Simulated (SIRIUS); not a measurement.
The system is ZrO.

```
Zr O
1.0
     1.82664   -2.91885    0.00000
     1.82664    2.91885    0.00000
     0.00000    0.00000    2.61994
Zr O
1 1
Direct
  0.00000 0.00000 0.00000
  0.50000 0.50000 0.00000
```

The cell was built by a generator and needn't be a form met in nature.

Base run:

| Quantity | Value |
| --- | --- |
| Program | SIRIUS 7.10.0 |
| Functional | revPBE |
| Potentials or basis | PseudoDojo 0.4.1 PBE standard (scalar relativistic) |
| Cutoff | 1152 eV |
| Density cutoff | 4606 eV |
| k mesh | 6 × 6 × 7 |
| Occupations | fermi-dirac, width 0.05 eV |
| Spin | no spin polarisation |

Its results: band gap on the k mesh none (metal or under the smearing width); pressure 67.9 GPa.

**Question.** The run is repeated on the same cell with these changes: functional from revPBE to PW91; libxc names from ["XC_GGA_X_PBE_R", "XC_GGA_C_PBE"] to ["XC_GGA_X_PW91", "XC_GGA_C_PW91"]. What comes out?

**Answer.** Band gap on the k mesh none (metal or under the smearing width); pressure 65.8 GPa.

Caveats: the pressure on the cell as given is tens of GPa; the potentials were made for another functional, which shifts forces and pressure.

Wall time of the runs with 2 atoms in the input: PW91 single point, 52 s; revPBE single point, 56 s. They ran on one thread of Arm Neoverse V1. This isn't a like-for-like benchmark. The hosts were shared with other jobs.
